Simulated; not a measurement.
Input

```yaml
crystal:
  lattice:
    - [-3.343883804, 3.343883804, 3.343883804]
    - [3.343883804, -3.343883804, 3.343883804]
    - [3.343883804, 3.343883804, -3.343883804]
  atoms:
    - { symbol: Hg, position: [0.0, 0.0, 0.0] }
hamiltonian:
  xc: blyp
  pseudopotentials:
    kind: paw
    paw:
      Hg: "pseudopotentials/Hg.paw"
basis:
  ecutwfc: 420
  fft_grid_basis: typed
kpoints:
  mp_grid: { grid: [11, 11, 11], shift: [0, 0, 0] }
magnetization:
  spin_polarized: false
scf:
  occupations: { method: fermi_dirac, width: 0.1 }
```

Terminal output

```
Engine: dft, aarch64-unknown-linux-gnu
Pseudopotentials: kind: paw
Pseudopotential: Hg, paw, valence charge 20, recommended cutoff 420 eV (normal) 
Functional definition: BLYP
  parameter beta = 0.0042
  parameter a = 0.04918
  parameter b = 0.132
  parameter c = 0.2533
  parameter d = 0.349
  exchange = b88_x(beta = beta)
  correlation = lyp_c(a = a, b = b, c = c, d = d)
Crystal: 1 atoms, lattice volume = 149.559 Å³
Basis set: ecut = 420 eV, 2899 PW (Γ), exchange–correlation on 80×80×80 points (8 copies of the dense FFT grid, shifted against one another)
Bands: 14, of which v1, the nominal top of the filled ones, is band 10 counted from 1 (9 counted from 0)
Symmetry: 48 space group operations
Space group: Im-3m (ITA 229), of the structure as read, at distance tolerance 5.3e-5 Å
k-points: 56 of 1331
Non-local potential: Hg, projectors of the file, l = 0: 3, l = 1: 2, l = 2: 2, l = 3: 1
PAW form: soft (Blöchl's): semilocal exchange-correlation on the pseudo side does not see the compensation charge
PAW frozen core: Hg, regenerated for the run's functional, and the local potential with it (the file was generated under x = pbe(κ = 0.804, μ = 0.2195149727645171), c = pbe(β = 0.06672455060314922))
PAW one-centre angular grid: Hg, 590 points (default); XC on 64 Gauss nodes
Initial density: superposition of atomic densities (neutral atoms: chi_scale 0, normalization atom), corrected by the library's trained network
Initial wavefunctions: pseudopotential atomic-orbital guess
Functional: x = b88, c = lyp
SCF iter   1: F=—  HF=-13841.176860 eV  |F-HF|=—  |Δ(HF+E_count)|=         —  Δρ=2.24e-3  dr2=1.07e-2  ethr=1.77e-3  ⟨swp⟩=4.8  Hψ=3916  notcnv=0
SCF iter   2: F=—  HF=-13841.173312 eV  |F-HF|=—  |Δ(HF+E_count)|=   3.55e-3  Δρ=4.96e-4  dr2=3.23e-4  ethr=5.34e-5  ⟨swp⟩=2.0  Hψ=1552  notcnv=0
SCF iter   3: F=—  HF=-13841.173187 eV  |F-HF|=—  |Δ(HF+E_count)|=   1.26e-4  Δρ=2.18e-4  dr2=6.02e-5  ethr=1.62e-6  ⟨swp⟩=2.6  Hψ=1162  notcnv=0
SCF iter   4: F=—  HF=-13841.173166 eV  |F-HF|=—  |Δ(HF+E_count)|=   2.03e-5  Δρ=3.18e-5  dr2=1.48e-6  ethr=3.01e-7  ⟨swp⟩=2.2  Hψ=1129  notcnv=0
iter 5 did not close the SCF: its close was put off for the readings that it lacked (scf_convergence_deferred on its scf_iter line)
SCF iter   5: F=-13841.173166 eV  HF=-13841.173166 eV  |F-HF|=3.86e-8  |Δ(HF+E_count)|=   2.45e-7  Δρ=7.33e-6  dr2=6.76e-8  ethr=7.41e-9  ⟨swp⟩=2.3  Hψ=1216  notcnv=0
SCF iter   6: F=-13841.173166 eV  HF=-13841.173166 eV  |F-HF|=6.93e-10  |Δ(HF+E_count)|=   1.33e-8  Δρ=6.05e-7  dr2=8.01e-10  ethr=3.38e-10  ⟨swp⟩=1.0  Hψ=2276  notcnv=0
SCF 1 converged in 6 iterations: F = -13841.173166 eV  dr2 = 8.01e-10
SCF converged after 6 iterations
Free energy (F): -13841.173166 eV
Harris-Foulkes:  -13841.173166 eV  (|F-HF|=6.93e-10)
Internal energy: -13841.173166 eV  (E = F + TS)
E sigma→0 (E₀):  -13841.173166 eV
Fermi energy:    -1.195883 eV
--- Per-component energies (eV) ---
  E_band       = -684.376565
  E_kinetic    = 605.021213
  E_local      = -4851.286084  (includes V_loc(G=0)·N_el)
  E_nonlocal   = 69.840098
  E_hartree    = 2096.012864
  E_xc         = -217.192096
  E_vxc        = -257.130112  (∫ρ·V_xc dr)
  E_paw        = -9976.570368  (= ΣΔE_a)
  E_vpaw       = -442.847796  (= ΣTr[D̂ρ^β])
  E_aug_tail   = 0.000892  (compensation charges beyond the density's cutoff)
  E_ewald      = -1567.149894
  E_core_change = 0.150209  (= ΣΔE_core)
  E_smearing   = -0.000000  (= −TS)
  E_closure    = 0.000000  (closes the sum)
  Σ components = -13841.173166   (vs F -13841.173166, Δ=0.00e0)
```

The run behind this took 2 s (wall time) on 2 threads of Arm Neoverse V2. The host was shared, and the program was a development build.
